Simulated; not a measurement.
Level of theory: DFT PBE, scalar-relativistic, plane waves, PAW. Settings: cutoff 420 eV, Γ-centred meshes spaced at most about 0.3 Å⁻¹, and about 0.25 Å⁻¹ or finer for metals (2π included), Gaussian smearing. Cells run with spin keep no moment; the others have no spin polarisation.

These are static total energies at zero pressure.

Problem. Order these relaxed structures of ZrSi4Ru by energy, lowest first, with the energy over the lowest of them.
A.

Space group P6/mmm (No. 191). a = 4.166 Å, b = 4.166 Å, c = 5.951 Å, α = 90.00°, β = 90.00°, γ = 120.00°
```json
{"atom": "Zr", "site": "1a", "symmetry": "6/mmm", "x": "0.0000", "y": "0.0000", "z": "0.0000"}
{"atom": "Si", "site": "4h", "symmetry": "3m.", "x": "0.3333", "y": "0.6667", "z": "0.2909"}
{"atom": "Ru", "site": "1b", "symmetry": "6/mmm", "x": "0.0000", "y": "0.0000", "z": "0.5000"}
```

B.

Space group F-43m (No. 216). a = 7.029 Å, b = 7.029 Å, c = 7.029 Å, α = 90.00°, β = 90.00°, γ = 90.00°
```tsv
atom	site	symmetry	x	y	z
Zr	4c	-43m	0.2500	0.2500	0.2500
Si	16e	.3m	0.3744	0.1256	0.8744
Ru	4a	-43m	0.0000	0.0000	0.0000
```

Solution. A (0 meV/atom), B (219 meV/atom). Counting Si atoms around Ru and Zr (those within 1.25 times the shortest such distance or 1.15 times the sum of covalent radii, 1.27 where that leaves under three): A has Zr 12, Ru 12; B has Zr 12, Ru 12. A holds Si–Si nets (shortest 2.41 Å); B holds Si–Si bonds in all directions (shortest 2.47 Å). Both come from invented guesses.

Cells relaxed within their symmetry can be saddle points. Some structure types and database cells were kept out of the candidates from the start, so a known form may be missing.
